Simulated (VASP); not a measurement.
**CdO (zincblende), PBEsol single-point calculation: VASP's output and the unnamed code's**

POSCAR

```
Cd O
 1.0000000000000000
    -0.0000000000000000    2.5357177757246845    2.5357177757246845
     2.5357177757246845    0.0000000000000000    2.5357177757246845
     2.5357177757246845    2.5357177757246845    0.0000000000000000
 Cd  O
   1   1
Cartesian
  0.0000000000000000  0.0000000000000000 -0.0000000000000000
  1.2678588878623422  1.2678588878623422  1.2678588878623422
```

VASP ran with the recommended PBE PAW datasets (18 valence electrons in the cell).

From OUTCAR

```
k-points           NKPTS =     29   k-points in BZ     NKDIM =     29   number of bands    NBANDS=     16

   NELECT =      18.0000    total number of electrons

   dimension x,y,z NGX =    28 NGY =   28 NGZ =   28
   dimension x,y,z NGXF=    56 NGYF=   56 NGZF=   56

  energy-cutoff  :      520.00
  volume of cell :       32.61
      direct lattice vectors                 reciprocal lattice vectors
     0.000000000  2.535717776  2.535717776    -0.197182827  0.197182827  0.197182827
     2.535717776  0.000000000  2.535717776     0.197182827 -0.197182827  0.197182827
     2.535717776  2.535717776  0.000000000     0.197182827  0.197182827 -0.197182827

 k-points in reciprocal lattice and weights: KPOINTS created by Atomic Simulation Env
   0.00000000  0.00000000  0.00000000       0.002
   0.12500000  0.00000000  0.00000000       0.016
   0.25000000  0.00000000  0.00000000       0.016
   0.37500000  0.00000000  0.00000000       0.016
   0.50000000  0.00000000  0.00000000       0.008
   0.12500000  0.12500000  0.00000000       0.012
   0.25000000  0.12500000  0.00000000       0.047
   0.37500000  0.12500000  0.00000000       0.047
   ...

 E-fermi :   0.2678

 k-point     1 :       0.0000    0.0000    0.0000
  band No.  band energies     occupation
      1     -16.5910      2.00000
      2      -6.7909      2.00000
      3      -6.7909      2.00000
      4      -6.7909      2.00000
      5      -5.8498      2.00000
      6      -5.8498      2.00000
      7      -0.1406      2.00000
      8       0.2519      1.37809
      9       0.2519      1.37807
     10       0.2519      1.37807
     11      12.4266      0.00000
     12      12.4266      0.00000
     13      12.4266      0.00000
     14      17.4708      0.00000
     15      17.8965      0.00000
     16      17.8965      0.00000

 k-point     2 :       0.1250    0.0000    0.0000
  band No.  band energies     occupation
      1     -16.5481      2.00000
      2      -6.7437      2.00000
      3      -6.7429      2.00000
      4      -6.7429      2.00000
      5      -5.8554      2.00000
      6      -5.8554      2.00000
      7      -0.9280      2.00000
      8       0.1577      1.99191
      9       0.1577      1.99191
     10       1.0887      0.00000
     11      11.1040      0.00000
     12      12.5018      0.00000
     13      12.5018      0.00000
     14      16.4928      0.00000
     15      17.3922      0.00000
     16      17.3922      0.00000

 k-point     3 :       0.2500    0.0000    0.0000
  band No.  band energies     occupation
      1     -16.4462      2.00000
      2      -6.6434      2.00000
      3      -6.6434      2.00000
      4      -6.5279      2.00000
      5      -5.8424      2.00000
      6      -5.8424      2.00000
      7      -2.0410      2.00000
      8      -0.0766      2.00000
      9      -0.0766      2.00000
     10       2.3103      0.00000
     11       9.0371      0.00000
     12      12.5100      0.00000
     13      12.5100      0.00000
     14      15.5318      0.00000
     15      17.1792      0.00000
     16      17.1792      0.00000

 k-point     4 :       0.3750    0.0000    0.0000
  band No.  band energies     occupation
      1     -16.3466      2.00000
      2      -6.5782      2.00000
      3      -6.5782      2.00000
      4      -6.0514      2.00000
      5      -5.7785      2.00000
      6      -5.7785      2.00000
      7      -3.2426      2.00000
      8      -0.3238      2.00000
      9      -0.3238      2.00000
     10       3.6314      0.00000
     11       7.3555      0.00000
     12      12.3078      0.00000
     13      12.3078      0.00000
     14      15.0157      0.00000
     15      17.7944      0.00000
     16      17.7944      0.00000

 k-point     5 :       0.5000    0.0000    0.0000
  band No.  band energies     occupation
      1     -16.3065      2.00000
      2      -6.5632      2.00000
      3      -6.5632      2.00000
      4      -5.7343      2.00000
      5      -5.7343      2.00000
      6      -5.6320      2.00000
      7      -3.9433      2.00000
      8      -0.4310      2.00000
      9      -0.4310      2.00000
     10       4.4265      0.00000
     11       6.5009      0.00000
     12      12.1855      0.00000
     13      12.1855      0.00000
     14      14.8590      0.00000
     15      18.3006      0.00000
     16      18.3006      0.00000

 k-point     6 :       0.1250    0.1250    0.0000
  band No.  band energies     occupation
      1     -16.5340      2.00000
      2      -6.7837      2.00000
      3      -6.6974      2.00000
      4      -6.6974      2.00000
      5      -5.8958      2.00000
      6      -5.8242      2.00000
      7      -0.9339      2.00000
      8       0.0131      1.99999
      9       0.0131      1.99999
     10       1.3327      0.00000
     11      11.3524      0.00000
     12      12.1997      0.00000
     13      12.1997      0.00000
     14      14.8526      0.00000
     15      19.0180      0.00000
     16      19.0180      0.00000

 ...

  Total        0.0250116      0.0250116      0.0250116     -0.0000000     -0.0000000      0.0000000
  in kB        1.2289084      1.2289084      1.2289084     -0.0000000     -0.0000000      0.0000000
  external PRESSURE =       1.2289084 kB  Pullay stress =       0.0000000 kB

 POSITION                                       TOTAL-FORCE (eV/Angst)
 -----------------------------------------------------------------------------------
      0.00000      0.00000      0.00000        -0.000000      0.000000     -0.000000
      1.26786      1.26786      1.26786         0.000000     -0.000000      0.000000
 -----------------------------------------------------------------------------------
    total drift:                               -0.000000     -0.000000     -0.000000

  FREE ENERGIE OF THE ION-ELECTRON SYSTEM (eV)
  ---------------------------------------------------
  free  energy   TOTEN  =        -8.3696304928 eV

  energy  without entropy=       -8.3694505164  energy(sigma->0) =       -8.36954050
```

The two codes use different PAW datasets and cutoffs. VASP's cell holds 18 valence electrons and the unnamed code's 26. The unnamed code's stress includes a Pulay correction; VASP's doesn't.

What does the unnamed code give for the same cell and level of theory?

gap between bands v and c 0.00 eV; least direct gap 0.00 eV; pressure -1.2 GPa.

The unnamed code printed

```
SCF 1 converged in 6 iterations: F = -8744.353979 eV  dr2 = 1.95e-9
  greatest PAW one-centre occupation: 1.000 electrons in one spin orbital (limit 2), on the Cd atom at site 0 (counted from 0), in its partial waves of l = 0
NSCF: frozen V_eff on 6 k-points
SCF converged after 6 iterations
Free energy (F): -8744.353979 eV
Harris-Foulkes:  -8744.353979 eV  (|F-HF|=2.73e-9)
Internal energy: -8744.353798 eV  (E = F + TS)
E sigma→0 (E₀):  -8744.353888 eV
Entropy (-TS):   -0.000180 eV (-0.090 meV/atom)
Fermi energy:    8.733805 eV
--- Per-component energies (eV) ---
  E_band       = -447.674954
  E_kinetic    = 677.854859
  E_local      = -3645.371912  (includes V_loc(G=0)·N_el)
  E_nonlocal   = 86.784111
  E_hartree    = 1661.547426
  E_xc         = -247.087598
  E_vxc        = -312.910322  (∫ρ·V_xc dr)
  E_paw        = -4167.278948  (= ΣΔE_a)
  E_vpaw       = -577.129172  (= ΣTr[D̂ρ^β])
  E_aug_tail   = 0.002408  (compensation charges beyond the density's cutoff)
  E_ewald      = -3111.181392
  E_core_change = 0.377248  (= ΣΔE_core)
  E_smearing   = -0.000180  (= −TS)
  E_closure    = 0.000000  (closes the sum)
  Σ components = -8744.353979   (vs F -8744.353979, Δ=0.00e0)
--- Forces (eV/Å), atoms counted from 1 ---
  atom   1  Cd     0.00000000     0.00000000     0.00000000
  atom   2  O      0.00000000    -0.00000000    -0.00000000
  max |Σ_I F_I| component: 6.94e-17 eV/Å
--- Stress (GPa, compression-positive) ---
       -1.176283       0.000000      -0.000000
        0.000000      -1.176283       0.000000
       -0.000000       0.000000      -1.176283
  P = ⅓ Tr σ = -1.1763 GPa (-11.763 kbar)
--- Band table (eV; the first three rows and the last of 29) ---
  k-point 0: bands = ["-91.3005", "-52.4214", "-52.4214", "-52.4214", "-8.1115", "1.6859", "1.6859", "1.6859", "2.6262", "2.6262", "8.3326", "8.7179", "8.7179", "8.7179", "20.8844", "20.8844", "20.8844"]
  k-point 1: bands = ["-91.3005", "-52.4224", "-52.4216", "-52.4216", "-8.0682", "1.7333", "1.7337", "1.7337", "2.6205", "2.6205", "7.5474", "8.6240", "8.6240", "9.5523", "19.5573", "20.9626", "20.9626"]
  k-point 2: bands = ["-91.3004", "-52.4245", "-52.4220", "-52.4220", "-7.9650", "1.8330", "1.8330", "1.9496", "2.6332", "2.6332", "6.4374", "8.3908", "8.3908", "10.7741", "17.4890", "20.9785", "20.9785"]
  k-point 28: bands = ["-91.3001", "-52.4260", "-52.4253", "-52.4239", "-7.7380", "1.9877", "2.2354", "2.5608", "2.6558", "3.2201", "5.4264", "6.4078", "6.9629", "15.1647", "15.8622", "17.9617", "17.9825"]
```

Timing: the PBEsol single point behind this (2 atoms in its input) needed 14 s (wall time) on one MPI rank of Intel Xeon Platinum 8488C. Launch command: `mpirun -np 1 vasp_std`. The host was shared with other jobs.
